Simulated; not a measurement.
**Strain and the gap of BiTeI (Janus 2H monolayer)**

BiTeI as a Janus 2H monolayer, relaxed with r2SCAN. In-plane lattice: a = 4.277 Å, b = 4.277 Å, γ = 120.0°; thickness between the outer nuclei 4.04 Å. Bi is surrounded by 3 Te at 3.06 Å and 3 I at 3.33 Å; Te is surrounded by 3 Bi at 3.06 Å; I is surrounded by 3 Bi at 3.33 Å.

The axes x, y and z are those of this cell:
```xyz
3
Lattice="4.2767 0.0000 0.0000 -2.1384 3.7037 0.0000 0.0000 0.0000 31.3166" Properties=species:S:1:pos:R:3 pbc="T T F"
Bi    0.0000    2.4692    9.1410
Te    2.1384    1.2346   10.9518
I     2.1384    1.2346    6.9072
```
Two periodic directions, a and b.

Unstrained: The PBE gap is indirect, 1.652 eV (Γ to K), below the direct gap of 2.055 eV at Γ–K (0.30 of the way from Γ). The r2SCAN gap is indirect, 1.856 eV (Γ–K (0.30 of the way from Γ) to K), below the direct gap of 2.260 eV at Γ–K (0.25 of the way from Γ). Meshes: PBE 12×12×1, r2SCAN 12×12×1. Strains are changes of length per length. After each strain the atoms were relaxed again with r2SCAN within the symmetry that the strain leaves, so tilts or polar shifts that break it weren't tested; points keep the names that they have in the unstrained zone. Values at 0 K without nuclear motion; spin polarisation is off, and the phase may be a hypothetical one.

Changes of the least gap in eV (an overlap counts as a negative gap):
```tsv
strain	area change (%)	space group	PBE	r2SCAN	energy rise, r2SCAN (meV/atom)
in-plane biaxial +3.0 %	+6.1	–	+0.264	+0.312	13.4
in-plane biaxial -2.5 %	-4.9	–	-0.339	-0.329	9.1
in-plane biaxial -1.0 %	-2.0	–	-0.129	-0.127	1.3
```

In-plane biaxial +3.0 %. r2SCAN: the gap goes from 1.856 to 2.168 eV (+0.312 eV); the edges go from Γ–K (0.30) → K to Γ–K (0.30) → M. Stress change with r2SCAN, compression positive: xx -1.22, yy -1.22 N/m.

In-plane biaxial -2.5 %. r2SCAN: the gap goes from 1.856 to 1.527 eV (-0.329 eV); the edges go from Γ–K (0.30) → K to Γ → K. Stress change with r2SCAN, compression positive: xx +1.25, yy +1.25 N/m.

In-plane biaxial -1.0 %. r2SCAN: the gap goes from 1.856 to 1.729 eV (-0.127 eV). Stress change with r2SCAN, compression positive: xx +0.47, yy +0.47 N/m. For r2SCAN, dE_g/d ln A = 6.3 eV over this step.

Spin-orbit coupling is left out; in compounds of Pb, Bi, Tl or Hg it can lower a gap by up to about 1 eV, split its edges or invert the bands.

Where an edge lies off the special points, it is a point of the mesh or the k point where a search put PBE's edge or least direct gap, reused for the other functionals, whose own edges may lie a little apart.

For some runs the program warns that the potential is rough where the density is thin, which bears on empty states near the vacuum.

Wall-clock times with 3 atoms in the input: PBE single point (4 runs), 15 to 38 s each; r2SCAN single point (4 runs), 33 to 64 s each. They ran on 4 threads of AMD EPYC (Zen 3). Launch command: `dft run input.yaml --threads 4 --pin off --max-ram 5529MiB --backend cpu --events-out ev --progress --plain --runs-dir out`. The times give a sense of scale, and aren't a controlled comparison. The hosts were shared, and the program was a development build.
